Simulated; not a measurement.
Crystal: TiSe.

```
Ti Se
1.0
     3.40340    0.00000    0.00000
     0.00000    3.40340    0.00000
     0.00000    0.00000    3.40340
Ti Se
1 1
Direct
  0.00000 0.00000 0.00000
  0.50000 0.50000 0.50000
```

The cell comes from a database or a generator and needn't be the stable form of this composition.

| Property | Result |
| --- | --- |
| Program | unnamed code |
| Task | relaxation of cell and atoms |
| Functional | PBE |
| Dispersion | D4 |
| Potentials or basis | built-in PAW |
| Cutoff | 420 eV (not typed: the program's choice for these potentials) |
| k mesh | 8 × 8 × 8 |
| Occupations | fermi-dirac, width 0.05 eV |
| Spin | no spin polarisation |

At the start: volume 19.71 Å³/atom.

Task: How do energy, volume and symmetry change on relaxing?

Result: It ends after 6 steps and the volume is 15.93 Å³/atom (-19.2 %); space group Pm-3m (No. 221, to 0.05 Å).

The path:
```
step  energy change (eV)  largest force (eV/Å)  volume (Å³)
   1              0.0000                0.0000        39.42
   2             -0.4299                0.0000        33.93
   3             -0.4657                0.0000        30.94
   4             -0.4766                0.0000        31.89
   5             -0.4766                0.0000        31.87
   6             -0.4755                0.0000        31.87
```

Final structure:
```
Ti Se
1.0
     3.17040    0.00000    0.00000
     0.00000    3.17040    0.00000
     0.00000    0.00000    3.17040
Ti Se
1 1
Direct
  0.00000 0.00000 0.00000
  0.50000 0.50000 0.50000
```

Caveat: the volume moved by over 15 %; the plane-wave basis is chosen anew once the cell has moved, so the energies of steps on either side of that aren't comparable; pairwise dispersion overbinds metals, which lowers pressure and volume.

Cost: the PBE+D4 cell relaxation behind this (2 atoms in its input) took 5.9 s of wall time on 2 threads of Arm Neoverse V2, with a peak memory of 0.33 GiB. Command: `dft run input.yaml --threads 2 --pin off --max-ram 5632MiB --backend cpu --events-out ev --progress --plain --runs-dir out`. The host was shared, and the program was a development build.
